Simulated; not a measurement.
# CdO: the cost of one run

Program: an electronic-structure code. Level of theory: reference: DFT, r2SCAN, plane waves, PAW. These are calculated values, not measurements.

6 further runs of the same task are left out: 1 for a known fault of the program, 5 that didn't finish.

## Step 1: The system as given

Symmetry: Pm-3m, No. 221, cubic system. Conventional cell: a = 2.889 Å, b = 2.889 Å, c = 2.889 Å, α = 90.00°, β = 90.00°, γ = 90.00°. Around Cd (site symmetry m-3m) lie 8 O at 2.50 Å. O (site symmetry m-3m) is surrounded by 8 Cd at 2.50 Å.

As a file:

```cif
data_structure
_symmetry_space_group_name_H-M 'P 1'
_symmetry_Int_Tables_number 1
_cell_length_a 2.8886
_cell_length_b 2.8886
_cell_length_c 2.8886
_cell_angle_alpha 90.000
_cell_angle_beta 90.000
_cell_angle_gamma 90.000
_cell_volume 24.10
loop_
_atom_site_label
_atom_site_type_symbol
_atom_site_fract_x
_atom_site_fract_y
_atom_site_fract_z
_atom_site_occupancy
Cd1 Cd 0.00000 0.00000 0.00000 1
O1 O 0.50000 0.50000 0.50000 1
```

## Step 2: Reference

The input, input.yaml:

```yaml
crystal:
  lattice:
    - [2.8885738821, 0.0, 0.0]
    - [0.0, 2.8885738821, 0.0]
    - [0.0, 0.0, 2.8885738821]
  atoms:
    - { symbol: Cd, position: [0.0, 0.0, 0.0] }
    - { symbol: O, position: [0.5, 0.5, 0.5] }
kpoints:
  mp_grid: { grid: [6, 6, 6] }
hamiltonian:
  xc: r2scan
scf:
  occupations: { method: fermi_dirac, width: 0.02 }
  n_extra_bands: 4
output:
  forces: true
  stress: true
  eigenvalues: true
  write_density: true
  write_potential: true
  elf: true
  volumetric_format: npy
```

Launch:

```sh
$ dft run input.yaml --threads 4 --pin off --max-ram 3686MiB --backend cpu --events-out ev --progress --plain --runs-dir out
```

Q: Estimate wall time and peak memory on 4 threads of an x86-64 CPU, shared host.

About 7.9 s, with a peak of 0.38 GiB.
